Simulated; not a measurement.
# TiSi2Ni: rattling a relaxed structure

The cell was found from a structure generator's guess, not taken from experiment.

The calculation used DFT PBE, scalar-relativistic, plane waves, PAW. Plane waves to 420 eV, a k mesh through Γ of 10×8×8 on the computed 8-atom cell and Gaussian smearing (0.10 eV); no spin polarisation.

The cell below (8 atoms, space group Pmn2_1 (No. 31)) is relaxed within its symmetry.

```
CELL_PARAMETERS angstrom
3.80803 0.00000 0.00000
0.00000 5.52446 0.00000
0.00000 0.00000 4.98721
ATOMIC_POSITIONS crystal
Ti 0.50000 0.58928 0.36387
Ti 0.00000 0.41072 0.86387
Si 0.00000 0.27064 0.35493
Si 0.50000 0.72936 0.85493
Si 0.00000 0.84749 0.14715
Si 0.50000 0.15251 0.64715
Ni 0.50000 0.10202 0.13404
Ni 0.00000 0.89798 0.63404
```

For the test it was strained at random (σ = 1.5 % a component), the atoms were moved at random (σ = 0.05 Å), and all was relaxed again on a coarse 6×4×4 mesh (in the run’s order of axes) with 0.20 eV smearing, with no symmetry imposed.

Trial moments died out on the coarse mesh, so the last step has no spin; another magnetic start might hold.

Task: Is the structure stable against such a distortion?

Result: It returns, within 1 meV/atom of the unmoved cell on that mesh and with the same symmetry when read at 0.1 Å. No instability shows in this cell; modes of other wave vectors, which need another repeat, aren't tested.

Wall times with 8 atoms in the input, where recorded: PBE single point (2 runs), 7.3 to 31 s each; PBE cell relaxation (2 runs), 70 s to 2.3 min each. They ran on 4 threads of Intel Xeon at 2.5 GHz (Skylake/Cascade Lake). Each time covers all that its run computed. The hosts were shared, and the program was a development build.
